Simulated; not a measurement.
LiRu: before and after

The calculation used an electronic-structure code, DFT PBE, scalar-relativistic, plane waves, PAW. Settings: cutoff 420 eV, Γ-centred meshes no coarser than 0.19 Å⁻¹ for metals and 0.3 Å⁻¹ for insulators (2π included), Gaussian smearing.

The start was the caesium chloride type (Pm-3m, No. 221), relaxed within its symmetry. A cell of 8 atoms (4 times the primitive one) was then disturbed at random, relaxed without symmetry and relaxed once more on a fine mesh. The k mesh leaves about 4 meV/atom of noise in metals.

Before:

Space group Pm-3m (No. 221). a = 2.894 Å, b = 2.894 Å, c = 2.894 Å, α = 90.00°, β = 90.00°, γ = 90.00°
| atom | site | symmetry | x | y | z |
| --- | --- | --- | --- | --- | --- |
| Li | 1a | m-3m | 0.0000 | 0.0000 | 0.0000 |
| Ru | 1b | m-3m | 0.5000 | 0.5000 | 0.5000 |

After:

```
Li Ru
1.0
     4.40270    0.00000    0.00000
     0.00000    2.49169    0.00000
     0.00000    0.00000    5.02522
Li Ru
2 2
Direct
  0.75000 0.50000 0.87521
  0.25000 0.50000 0.12479
  0.25000 0.00000 0.61250
  0.75000 0.00000 0.38750
```

Q: Is this a distortion of the same structure or a reconstruction, and what lowers the energy?

A: A distortion: the Li–Ru network is kept, and Pm-3m (No. 221) becomes Pmma (No. 51). Each Li has on average 4 Li contacts in place of 6, shorter on average (2.89 → 2.51 Å); each Ru has on average 4 Ru contacts in place of 6, shorter on average (2.89 → 2.48 Å). The result is the AuCd (B19) structure.

Q: What does it gain?

A: 390 meV/atom, with the volume going from 12.12 to 13.78 Å³/atom. Against the elements the energy goes from 0.59 to 0.20 eV/atom, so the compound stays hypothetical.

Cost: 4 runs of about 5.5 core-minutes in all, on Intel Xeon 6975P-C (Granite Rapids) (shared hosts).